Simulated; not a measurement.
**BAs with Fe replacing B: 57Fe Mössbauer parameters**

Cell: a supercell of BAs (zinc blende type, F-43m) built from a COD entry, with the ions relaxed around the defect (PBE).

Space group F-43m (No. 216); a = 14.3310 Å.

| site | Wyckoff | site symmetry | x | y | z |
| --- | --- | --- | --- | --- | --- |
| Fe | 4a | -43m | 0.0000 | 0.0000 | 0.0000 |
| B2 | 48h | ..m | 0.1677 | 0.0003 | 0.1677 |
| B5 | 16e | .3m | 0.3334 | 0.8334 | 0.1666 |
| B9 | 16e | .3m | 0.6665 | 0.6665 | 0.3335 |
| B15 | 24f | 2.mm | 0.5000 | 0.6667 | 0.5000 |
| As28 | 16e | .3m | 0.0885 | 0.9115 | 0.0885 |
| As29 | 24g | 2.mm | 0.2500 | 0.9165 | 0.2500 |
| As33 | 48h | ..m | 0.5832 | 0.7500 | 0.4168 |
| As41 | 16e | .3m | 0.4167 | 0.5833 | 0.4167 |
| As54 | 4c | -43m | 0.7500 | 0.2500 | 0.7500 |

One atom of each set is listed; the run and its k-mesh use a cell of 54 atoms with edges of 10.13, 10.13, 10.13 Å.

Level of theory: DFT, PBE+U (U = 4.0 eV on Fe d), plane waves and PAW, scalar-relativistic, collinear spin, 420 eV cutoff, Γ-centred 2×2×2 k-points, Fermi–Dirac smearing 0.01 eV. Start moments as typed (μB): 5 on each Fe, none on the rest. The program fits them to the shells of the files, so those used differ somewhat.

Isomer shifts (against α-Fe) follow from the electron density at the nucleus, δ = α(ρ − ρ₀), with α = -0.366 mm s⁻¹ a₀³ and ρ₀ = 14904.00 a₀⁻³ from a line fitted to 10 measured compounds at this level of theory (rms miss 0.11 mm/s). ΔE_Q = ½eQV_zz(1 + η²/3)^½ with Q = 0.160 b for the 14.4 keV state. B_c is the Fermi-contact field along the atom's own moment; orbital and dipolar fields are not included.

Problem. What would the 57Fe spectrum's parameters be?

Solution. 

```tsv
site	atoms	first shell	ρ − ρ₀ (a₀⁻³)	δ (mm/s)	ΔE_Q (mm/s)	η	|m| (μB)	B_c (T)
Fe	1	4 As at 2.20 Å	0.38	-0.14	0.00	–	2.45	-9.5
```



The defect repeats with the cell of 54 atoms, so it feels its images: sites between two images don't show the values beside a lone defect, and zeros or small values of η there can come from the images' arrangement. The relaxation keeps the site symmetry -43m of the start, so the impurity can't leave its site; a distortion that would localise the partly filled state isn't explored. The program didn't check the stability of this electronic state in full, so a lower one may lie near. The cell keeps the host's lattice, and with the defect in it the PBE+U pressure is 6 GPa. Semilocal functionals underestimate the core's spin polarisation, so contact fields of ionic iron come out too small in magnitude. On Fe B_c is a small difference of large parts, and can be wrong severalfold and even in sign.

The run behind this (54 atoms in its input) took 8.8 min (wall time) on 4 threads of Arm Neoverse V2, with a peak memory of 6.1 GiB. Command: `dft run input.yaml --threads 4 --pin off --max-ram 10240MiB --backend cpu --events-out ev --progress --plain --runs-dir out`. The machine was shared with other jobs. The program was a development build.
